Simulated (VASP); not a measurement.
# Cd: energy along a vibration (SMASS = -2)

Cd, Cmcm (no. 63), 2 atoms in the cell. PBEsol, energy along a line of displacements; PAW potentials Cd (PBE set).

Space group without the displacement: Fm-3m (no. 225); Mode: transverse mode at X; Step along the mode (Å): 0.01.

## Input

INCAR:
```
SYSTEM = Cd
GGA = PS
PREC = Accurate
ENCUT = 420
EDIFF = 1E-7
ALGO = Normal
LREAL = .False.
LASPH = .True.
ISMEAR = 1
SIGMA = 0.1
ISYM = 0
LWAVE = .False.
LCHARG = .False.
IBRION = 0
SMASS = -2
POTIM = 1
NSW = 9
NELMIN = 4
IWAVPR = 11
KPAR = 2
```

KPOINTS:
```
Automatic mesh
0
Gamma
  12 12 9
  0 0 0
```

POSCAR:
```
Cd
1.0
    2.2181497500      2.2181497500      0.0000000000
   -2.2181497500      2.2181497500      0.0000000000
    0.0000000000      0.0000000000      4.4362995000
Cd
2
Direct
   -0.0045082619      0.0045082619      0.0000000000
    0.5045082619      0.4954917381      0.5000000000

    0.0050000000   0.0000000000   0.0000000000
   -0.0050000000   0.0000000000   0.0000000000
```

Commands:
```
cat potpaw_PBE.64/Cd/POTCAR > POTCAR
mpirun -np 2 vasp_std > vasp.out
```

## Result

- Harmonic frequency (THz, negative if unstable): 1.88
- Force constant (eV/Å²): 0.82
- Cubic term (eV/Å³): 0.0
- Quartic term (eV/Å⁴): -2

Energy along the mode:

| Displacement (Å) | Energy (meV) |
|---|---|
| -0.040 | 0.649 |
| -0.030 | 0.366 |
| -0.020 | 0.163 |
| -0.010 | 0.041 |
| 0.000 | 0.000 |
| 0.010 | 0.041 |
| 0.020 | 0.163 |
| 0.030 | 0.366 |
| 0.040 | 0.649 |

OSZICAR:
```
N       E                     dE             d eps       ncg     rms          rms(c)
DAV:   1     0.147923614142E+03    0.14792E+03   -0.12091E+04 21392   0.127E+03
DAV:   2     0.440758653293E+00   -0.14748E+03   -0.14448E+03 21632   0.348E+02
DAV:   3    -0.251938323385E+01   -0.29601E+01   -0.29554E+01 25120   0.593E+01
DAV:   4    -0.252257383810E+01   -0.31906E-02   -0.31905E-02 23584   0.169E+00
DAV:   5    -0.252258261816E+01   -0.87801E-05   -0.87801E-05 25840   0.851E-02    0.419E+00
DAV:   6    -0.237401055404E+01    0.14857E+00   -0.41951E-01 21608   0.847E+00    0.344E+00
DAV:   7    -0.236368577973E+01    0.10325E-01   -0.31892E-02 22640   0.176E+00    0.188E+00
DAV:   8    -0.236208359351E+01    0.16022E-02   -0.29082E-03 22304   0.795E-01    0.911E-02
DAV:   9    -0.236209693319E+01   -0.13340E-04   -0.22300E-05 25920   0.547E-02    0.389E-02
DAV:  10    -0.236211600222E+01   -0.19069E-04   -0.14319E-05 22520   0.466E-02    0.275E-03
DAV:  11    -0.236211595660E+01    0.45618E-07   -0.10936E-07 19848   0.380E-03
      1 T=  2253. E= -.20708514E+01 F= -.23621160E+01 E0= -.23621081E+01  EK= 0.29126E+00 SP= 0.00E+00 SK= 0.00E+00
[... left out ...]
[... last step whole ...]
       N       E                     dE             d eps       ncg     rms          rms(c)
DAV:   1    -0.236194476281E+01    0.45434E-03   -0.49978E-01 20800   0.553E+00    0.394E-02
DAV:   2    -0.236212149356E+01   -0.17673E-03   -0.18691E-03 22864   0.372E-01    0.176E-02
DAV:   3    -0.236211842189E+01    0.30717E-05   -0.12556E-05 23584   0.293E-02    0.130E-02
DAV:   4    -0.236211608160E+01    0.23403E-05   -0.47861E-06 23056   0.147E-02    0.410E-03
DAV:   5    -0.236211587344E+01    0.20816E-06   -0.12887E-06 23448   0.770E-03    0.103E-03
DAV:   6    -0.236211586757E+01    0.58690E-08   -0.50344E-08 11576   0.145E-03
      9 T=  2253. E= -.20708513E+01 F= -.23621159E+01 E0= -.23621080E+01  EK= 0.29126E+00 SP= 0.00E+00 SK= 0.00E+00
```

VASP 6.6.1 took 436 s on 2 cores (Intel Xeon Platinum 8259CL @ 2.50GHz (Skylake/Cascade Lake)), a shared host.
